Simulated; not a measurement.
Input and command of a plane-wave DFT calculation:

```yaml
crystal:
  lattice:
    - [4.1701739593, 0.0, 0.0]
    - [-2.0850869797, 3.611476587, 0.0]
    - [0.0, 0.0, 6.7281402638]
  atoms:
    - { symbol: Tl, position: [0.3333333333, 0.6666666667, 0.25] }
    - { symbol: Tl, position: [0.6666666667, 0.3333333333, 0.75] }
    - { symbol: F, position: [0.0, 0.0, 0.25] }
    - { symbol: F, position: [0.0, 0.0, 0.75] }
    - { symbol: F, position: [0.3333333333, 0.6666666667, 0.563405636] }
    - { symbol: F, position: [0.6666666667, 0.3333333333, 0.063405636] }
    - { symbol: F, position: [0.3333333333, 0.6666666667, 0.936594364] }
    - { symbol: F, position: [0.6666666667, 0.3333333333, 0.436594364] }
basis:
  ecutwfc: 420
kpoints:
  mp_grid: { grid: [6, 6, 4] }
hamiltonian:
  xc: pbe
scf:
  occupations: { method: gaussian, width: 0.02 }
output:
  forces: true
  stress: true
  eigenvalues: true
relax:
  adjacent_minimum: "off"
  f_tol: 0.01
  max_steps: 80
  cell: { stress_tol: 0.05 }
```

```bash
dft run input.yaml --threads 1 --pin off --max-ram 2560MiB --backend cpu --events-out ev --progress --plain --runs-dir out
```

Processor: Intel(R) Xeon(R) 6975P-C (Granite Rapids), 1 thread, on a host shared with other jobs.

Q: How long does it run, and how much memory does it take?

A: About 5.3 s on 1 thread of Intel(R) Xeon(R) 6975P-C (Granite Rapids), with other jobs on the host, peak memory 0.43 GiB. It solves 42 bands at 21 k points (the mesh reduced by the symmetry that the task leaves, which can be less than the crystal's) with about 1985 plane waves (on the last cell), in 13 SCF iterations over 2 ionic steps.
